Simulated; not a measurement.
# TlRu (P1): convergence with k mesh

Aim: find how far k mesh must go before the results for TlRu settle, at PBE. This setting moves, with any that are tied to it; all else stays.

Program: an electronic-structure code. These are calculated values, not measurements. Logs are shortened: lines on timing, memory, paths and dates and some standing lists are left out, and cuts for length are marked.

**1. The cell of the first run**

The typed cell holds 2 atoms: a = 4.249 Å, b = 4.249 Å, c = 4.249 Å, α = 60.00°, β = 60.00°, γ = 60.00°.

The cell was built by a generator and needn't be a form met in nature.

The cell isn't the ideal one: atoms moved at random, drawn with an rms of 0.05 Å.

**2. With k mesh 3 × 3 × 3**

input.yaml

```yaml
crystal:
  lattice:
    - [0.0, 3.00450689, 3.00450689]
    - [3.00450689, 0.0, 3.00450689]
    - [3.00450689, 3.00450689, 0.0]
  atoms:
    - { symbol: Tl, position: [0.004518, 0.000344, 0.00476] }
    - { symbol: Ru, position: [0.749292, 0.752005, 0.753383] }
hamiltonian:
  xc: pbe
  pseudopotentials: { kind: nc, accuracy: stringent }
kpoints:
  mp_grid: { grid: [3, 3, 3] }
scf:
  occupations: { method: gaussian, width: 0.05 }
output:
  forces: true
  stress: true
  eigenvalues: true
```

Potentials or basis: PseudoDojo stringent (PBE files).

Started as:

```
> dft run input.yaml --threads 2 --pin off --max-ram 5632MiB --backend cpu --events-out ev --progress --plain --runs-dir out
```

What it wrote:

```text
Warning: RAYON_NUM_THREADS=2 ignored (pool sized by the plan → 2); use --threads N
Engine: dft, aarch64-unknown-linux-gnu
Pseudopotentials: kind: nc
Pseudopotential: Tl, nc, valence charge 21, recommended cutoff 1230 eV (normal), Tl.nc.paw (PseudoDojo's, or run here from an input of PseudoDojo's; its table is named by hamiltonian.pseudopotentials.accuracy)
Pseudopotential: Ru, nc, valence charge 16, recommended cutoff 1142.878222 eV (normal), Ru.nc.paw (PseudoDojo's, or run here from an input of PseudoDojo's; its table is named by hamiltonian.pseudopotentials.accuracy)
Functional definition: PBE
  parameter kappa = 0.804
  parameter beta = 0.06672455060314922
  exchange = pbe_x(kappa = kappa, mu = beta*pi^2/3)
  correlation = pbe_c(beta = beta)
Crystal: 2 atoms, lattice volume = 54.244 Å³
Basis set: ecut = 1230 eV, 5209 PW (Γ), exchange–correlation on 100×100×100 points (8 copies of the dense FFT grid, shifted against one another)
Bands: 23, of which v1, the nominal top of the filled ones, is band 19 counted from 1 (18 counted from 0)
Symmetry: 1 space group operations
Space group: P1 (ITA 1), of the structure as read, at distance tolerance 3.8e-5 Å
k-points: 14 of 27 (time reversal used)
Non-local potential: Tl, projectors of the file, l = 0: 2, l = 1: 2, l = 2: 2, l = 3: 1
Non-local potential: Ru, projectors of the file, l = 0: 2, l = 1: 2, l = 2: 2
Initial density: superposition of atomic densities (chi_scale 0.1, normalization cell, long waves kept (reshape's long-wave potential 0.00 eV rms))
Initial wavefunctions: pseudopotential atomic-orbital guess
Functional: x = pbe(κ = 0.804, μ = 0.2195149727645171), c = pbe(β = 0.06672455060314922)
SCF iter   1: F=—  HF=-7947.264697 eV  |F-HF|=—  |Δ(HF+E_count)|=         —  Δρ=1.00e-1  dr2=8.07e0  ethr=3.10e-3  ⟨swp⟩=6.9  Hψ=1504  notcnv=0
preconditioner: auto → LDOS  [metal: Δε(μ)=0.002 eV  Ē_g=10.698 eV  σ=0.050 eV  W_gap=0.02  n_scr=14 (ndim 8)  ℏωp=23.1 eV  f_vac=0.043  D(μ)=24.36/eV (n_scr^D=644)  β→1.0]
SCF iter   2: F=—  HF=-7945.963039 eV  |F-HF|=—  |Δ(HF+E_count)|=    1.30e0  Δρ=5.67e-2  dr2=2.56e0  ethr=3.10e-3  ⟨swp⟩=2.9  Hψ=630  notcnv=0
SCF iter   3: F=—  HF=-7945.912716 eV  |F-HF|=—  |Δ(HF+E_count)|=   5.03e-2  Δρ=3.33e-2  dr2=9.86e-1  ethr=3.10e-3  ⟨swp⟩=2.0  Hψ=378  notcnv=0
SCF iter   4: F=—  HF=-7945.944747 eV  |F-HF|=—  |Δ(HF+E_count)|=   3.20e-2  Δρ=2.51e-2  dr2=1.74e-1  ethr=2.67e-3  ⟨swp⟩=2.3  Hψ=495  notcnv=0
SCF iter   5: F=—  HF=-7945.914825 eV  |F-HF|=—  |Δ(HF+E_count)|=   2.99e-2  Δρ=7.29e-3  dr2=1.26e-2  ethr=4.69e-4  ⟨swp⟩=2.0  Hψ=378  notcnv=0
SCF iter   6: F=—  HF=-7945.915152 eV  |F-HF|=—  |Δ(HF+E_count)|=   3.27e-4  Δρ=3.78e-3  dr2=5.65e-3  ethr=3.39e-5  ⟨swp⟩=2.1  Hψ=452  notcnv=0
SCF iter   7: F=—  HF=-7945.914568 eV  |F-HF|=—  |Δ(HF+E_count)|=   5.84e-4  Δρ=1.32e-3  dr2=9.12e-4  ethr=1.53e-5  ⟨swp⟩=1.0  Hψ=322  notcnv=0
SCF iter   8: F=—  HF=-7945.914469 eV  |F-HF|=—  |Δ(HF+E_count)|=   9.90e-5  Δρ=2.65e-4  dr2=2.29e-5  ethr=2.46e-6  ⟨swp⟩=1.9  Hψ=344  notcnv=0
SCF iter   9: F=—  HF=-7945.914227 eV  |F-HF|=—  |Δ(HF+E_count)|=   2.43e-4  Δρ=2.23e-4  dr2=1.60e-5  ethr=6.19e-8  ⟨swp⟩=2.9  Hψ=672  notcnv=0
SCF iter  10: F=—  HF=-7945.914224 eV  |F-HF|=—  |Δ(HF+E_count)|=   2.09e-6  Δρ=6.98e-5  dr2=2.11e-6  ethr=4.32e-8  ⟨swp⟩=1.0  Hψ=322  notcnv=0
SCF iter  11: F=-7945.914224 eV  HF=-7945.914224 eV  |F-HF|=9.08e-9  |Δ(HF+E_count)|=   1.96e-7  Δρ=1.26e-5  dr2=5.30e-8  ethr=2.70e-10  ⟨swp⟩=6.1  Hψ=1767  notcnv=0
SCF 1 converged in 11 iterations: F = -7945.914224 eV  dr2 = 5.30e-8
SCF converged after 11 iterations
Free energy (F): -7945.914224 eV
Harris-Foulkes:  -7945.914224 eV  (|F-HF|=9.08e-9)
Internal energy: -7945.890262 eV  (E = F + TS)
E sigma→0 (E₀):  -7945.902243 eV
Entropy (-TS):   -0.023962 eV (-11.981 meV/atom)
Fermi energy:    10.858751 eV
--- Per-component energies (eV) ---
  E_band       = -793.327385
  E_kinetic    = 2347.176673
  E_local      = -7251.572667  (includes V_loc(G=0)·N_el)
  E_nonlocal   = 585.864266
  E_hartree    = 2248.187398
  E_xc         = -1401.013973
  E_vxc        = -971.166989  (∫ρ·V_xc dr)
  E_ewald      = -4474.531959
  E_smearing   = -0.023962  (= −TS)
  E_closure    = 0.000000  (closes the sum)
  Σ components = -7945.914224   (vs F -7945.914224, Δ=0.00e0)
--- Forces (eV/Å), atoms counted from 1 ---
  atom   1  Tl     0.01361742    -0.06208943    -0.03474288
  atom   2  Ru    -0.01362472     0.06203677     0.03470536
  max |Σ_I F_I| component: 5.27e-5 eV/Å
--- Stress (GPa, compression-positive) ---
        3.378713      -0.561887      -1.039819
       -0.561887       3.306753       0.061903
       -1.039819       0.061903       3.356926
  P = ⅓ Tr σ = 3.3475 GPa (33.475 kbar)
--- Band table (eV; the first three rows and the last of 14) ---
  k-point 0: bands = ["-115.1772", "-60.3586", "-60.2804", "-60.2797", "-60.2794", "-30.4457", "-30.4325", "-30.4193", "0.1151", "0.1175", "0.1197", "0.2104", "0.2108", "3.3432", "9.5568", "9.5741", "9.5903", "10.8422", "10.8427", "17.7015", "19.4366", "19.4474", "19.4494"]
  k-point 1: bands = ["-115.1772", "-60.3869", "-60.2803", "-60.2795", "-60.2512", "-30.4470", "-30.4343", "-30.4195", "0.0730", "0.1139", "0.1192", "0.2421", "0.2450", "4.3871", "9.1569", "9.7923", "9.8026", "10.8013", "10.8174", "12.9047", "17.1388", "17.1984", "18.5599"]
  k-point 2: bands = ["-115.1772", "-60.3859", "-60.2805", "-60.2796", "-60.2520", "-30.4460", "-30.4346", "-30.4203", "0.0765", "0.1143", "0.1193", "0.2421", "0.2454", "4.3852", "9.1619", "9.7832", "9.7928", "10.8011", "10.8169", "12.9036", "17.1499", "17.2089", "18.5572"]
  k-point 13: bands = ["-115.1772", "-60.3999", "-60.2802", "-60.2798", "-60.2380", "-30.4485", "-30.4328", "-30.4218", "0.0508", "0.1028", "0.1278", "0.2321", "0.2891", "5.2436", "9.2561", "10.1051", "10.2042", "10.8236", "10.8893", "11.9866", "12.7531", "15.1354", "18.6807"]
```

Wall time 4.1 s (2 threads of Arm Neoverse V1, shared host); peak memory 0.38 GiB.

Results:

| Quantity | Value |
| --- | --- |
| Free energy | -7945.9142 eV |
| Pressure | 3.3 GPa |
| Largest force | 0.072 eV/Å |
| Band gap on the k mesh | none (metal or under the smearing width) |

**3. With k mesh 4 × 4 × 4**

input.yaml, as its differences from that of step 2:

```diff
@@ -12,3 +12,3 @@
 kpoints:
-  mp_grid: { grid: [3, 3, 3] }
+  mp_grid: { grid: [4, 4, 4] }
 scf:
```

Potentials or basis: PseudoDojo stringent (PBE files).

Started as:

```
> dft run input.yaml --threads 2 --pin off --max-ram 5632MiB --backend cpu --events-out ev --progress --plain --runs-dir out
```

Wall time 7.7 s (2 threads of Arm Neoverse V1, shared host); peak memory 0.44 GiB.

What came out:

```
Free energy            : -7945.9411 eV
Pressure               : 3.8 GPa
Largest force          : 0.176 eV/Å
Band gap on the k mesh : none (metal or under the smearing width)
```

**4. With k mesh 5 × 5 × 5**

input.yaml, as its differences from that of step 3:

```diff
@@ -12,3 +12,3 @@
 kpoints:
-  mp_grid: { grid: [4, 4, 4] }
+  mp_grid: { grid: [5, 5, 5] }
 scf:
```

Started as:

```
> dft run input.yaml --threads 2 --pin off --max-ram 5632MiB --backend cpu --events-out ev --progress --plain --runs-dir out
```

Wall time 14 s (2 threads of Arm Neoverse V1, shared host); peak memory 0.52 GiB.

Results:

- Free energy: -7945.9666 eV
- Pressure: 3.5 GPa
- Largest force: 0.167 eV/Å
- Band gap on the k mesh: none (metal or under the smearing width)

**5. With k mesh 6 × 6 × 6**

input.yaml, as its differences from that of step 4:

```diff
@@ -12,3 +12,3 @@
 kpoints:
-  mp_grid: { grid: [5, 5, 5] }
+  mp_grid: { grid: [6, 6, 6] }
 scf:
```

Started as:

```
> dft run input.yaml --threads 2 --pin off --max-ram 5632MiB --backend cpu --events-out ev --progress --plain --runs-dir out
```

Wall time 24 s (2 threads of Arm Neoverse V1, shared host); peak memory 0.65 GiB.

What came out:

```
Free energy            : -7945.9620 eV
Pressure               : 3.7 GPa
Largest force          : 0.180 eV/Å
Band gap on the k mesh : none (metal or under the smearing width)
```

**6. With k mesh 7 × 7 × 7**

input.yaml, as its differences from that of step 5:

```diff
@@ -12,3 +12,3 @@
 kpoints:
-  mp_grid: { grid: [6, 6, 6] }
+  mp_grid: { grid: [7, 7, 7] }
 scf:
```

Potentials or basis: PseudoDojo stringent (PBE files).

Started as:

```
> dft run input.yaml --threads 2 --pin off --max-ram 5632MiB --backend cpu --events-out ev --progress --plain --runs-dir out
```

Wall time 36 s (2 threads of Arm Neoverse V1, shared host); peak memory 0.83 GiB.

It converged, with:

| Property | Result |
| --- | --- |
| Free energy | -7945.9606 eV |
| Pressure | 3.6 GPa |
| Largest force | 0.171 eV/Å |
| Band gap on the k mesh | none (metal or under the smearing width) |

**7. With k mesh 9 × 9 × 9**

input.yaml, as its differences from that of step 6:

```diff
@@ -12,3 +12,3 @@
 kpoints:
-  mp_grid: { grid: [7, 7, 7] }
+  mp_grid: { grid: [9, 9, 9] }
 scf:
```

Started as:

```
> dft run input.yaml --threads 2 --pin off --max-ram 5632MiB --backend cpu --events-out ev --progress --plain --runs-dir out
```

Run time: 76 s. Hardware: 2 threads of Arm Neoverse V1, shared host; peak memory 1.4 GiB.

The run converged. Its results:

- Free energy: -7945.9634 eV
- Pressure: 3.6 GPa
- Largest force: 0.172 eV/Å
- Band gap on the k mesh: none (metal or under the smearing width)

**8. With k mesh 11 × 11 × 11**

input.yaml, as its differences from that of step 7:

```diff
@@ -12,3 +12,3 @@
 kpoints:
-  mp_grid: { grid: [9, 9, 9] }
+  mp_grid: { grid: [11, 11, 11] }
 scf:
```

Started as:

```
> dft run input.yaml --threads 2 --pin off --max-ram 5632MiB --backend cpu --events-out ev --progress --plain --runs-dir out
```

Run time: 2.3 min. Hardware: 2 threads of Arm Neoverse V1, shared host; peak memory 2.2 GiB.

It converged, with:

- Free energy: -7945.9618 eV
- Pressure: 3.6 GPa
- Largest force: 0.171 eV/Å
- Band gap on the k mesh: none (metal or under the smearing width)

**9. With k mesh 13 × 13 × 13**

input.yaml, as its differences from that of step 8:

```diff
@@ -12,3 +12,3 @@
 kpoints:
-  mp_grid: { grid: [11, 11, 11] }
+  mp_grid: { grid: [13, 13, 13] }
 scf:
```

Potentials or basis: PseudoDojo stringent (PBE files).

Started as:

```
> dft run input.yaml --threads 2 --pin off --max-ram 5632MiB --backend cpu --events-out ev --progress --plain --runs-dir out
```

It took 3.9 min on 2 threads of Arm Neoverse V1, shared host; peak memory 3.4 GiB.

Results (log left out):

```yaml
Free_energy: -7945.9612 eV
Pressure: 3.6 GPa
Largest_force: 0.169 eV/Å
Band_gap_on_the_k_mesh: none (metal or under the smearing width)
```

**10. Summary**

```csv
k mesh,"energy less the tightest run, at zero smearing (meV/atom)",pressure (GPa),largest force (eV/Å),SCF cycles,CPU time (s),peak memory (GiB)
3 × 3 × 3,27.89,3.35,0.072,11,7.8,0.38
4 × 4 × 4,10.90,3.77,0.176,9,15,0.44
5 × 5 × 5,-3.49,3.50,0.167,8,27,0.52
6 × 6 × 6,0.29,3.72,0.180,8,48,0.65
7 × 7 × 7,-0.32,3.58,0.171,7,72,0.83
9 × 9 × 9,-1.30,3.62,0.172,7,150,1.4
11 × 11 × 11,-0.38,3.62,0.171,7,280,2.2
13 × 13 × 13,0.00,3.62,0.169,7,460,3.4
```

Against the tightest run, the energy stays within 1 meV/atom from 11 × 11 × 11 on; the pressure stays within 0.1 GPa from 7 × 7 × 7 on; the largest force stays within 0.005 eV/Å from 7 × 7 × 7 on. Meshes of other sizes hit other points, so gaps and Fermi surfaces needn't settle smoothly. The tightest run that finished is the yardstick and may itself not be fully converged.
